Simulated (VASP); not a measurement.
# Settings for H₂: self-consistent run

H₂, molecule in box, 2 atoms in the cell. R2SCAN; PAW potentials H (PBE set). VASP 6.6.1.

Wanted: energy within 1 meV/atom.

What the run is for: comparing ways to reach the ground state.

POSCAR:
```
H
1.0
   10.0000000000      0.0000000000      0.0000000000
    0.0000000000     10.0000000000      0.0000000000
    0.0000000000      0.0000000000     10.0000000000
H
2
Direct
    0.5332300000      0.4921800000      0.5199500000
    0.4693700000      0.5120200000      0.4868500000
```

## Way to the ground state

| Way to the ground state | Energy less reference (meV/atom) | Time (s) |
|---|---|---|
| plain run (ALGO Normal) | 0.0 | 174 |
| PBE orbitals, then all bands at once (ALGO All, ISEARCH 1) (time of both runs) | 0.0 | 107 |
| PBE orbitals, then ALGO Normal (time of both runs) | 0.0 | 155 |
| ALGO Fast | 0.0 | 434 |
| all bands at once from scratch | 0.0 | 119 |
| PBE orbitals, then damped steps (TIME 0.2) (time of both runs) | 0.0 | 96 |
| PBE orbitals, then damped steps (TIME 0.5) (time of both runs) | 0.0 | 120 |
| linear mixing | 0.0 | 108 |
| slow linear mixing | 0.0 | 285 |
| more empty bands | 0.0 | 293 |
| kinetic-energy density not mixed (LMIXTAU F) | 0.0 | 77 |

## Question

For each series: keep the first row unless others stay within the tolerance and take at least 30 % less time, and then take the fastest.

## Answer

- Way to the ground state: kinetic-energy density not mixed (LMIXTAU F)

## The input

INCAR:
```
SYSTEM = H
  METAGGA = R2SCAN
  ISMEAR = 0
  SIGMA = 0.03
  LWAVE = .FALSE.
  LCHARG = .FALSE.
  ISIF = 0
  NELM = 100
  ALGO = Normal
  PREC = Accurate
  LASPH = .TRUE.
  LREAL = .FALSE.
  EDIFF = 1E-6
  GGA_COMPAT = .FALSE.
  ENCUT = 440
  EFERMI = MIDGAP
  NELMDL = -8
  LMIXTAU = .FALSE.
```

KPOINTS:
```
k-points
0
Gamma
  1 1 1
```

Commands:
```
cat potpaw_PBE.64/H/POTCAR > POTCAR
mpirun -np 1 vasp_gam > vasp.out
```

The chosen input took VASP 6.6.1 77 s on 1 core (Intel Xeon Platinum 8259CL @ 2.50GHz (Skylake/Cascade Lake)), a shared host.
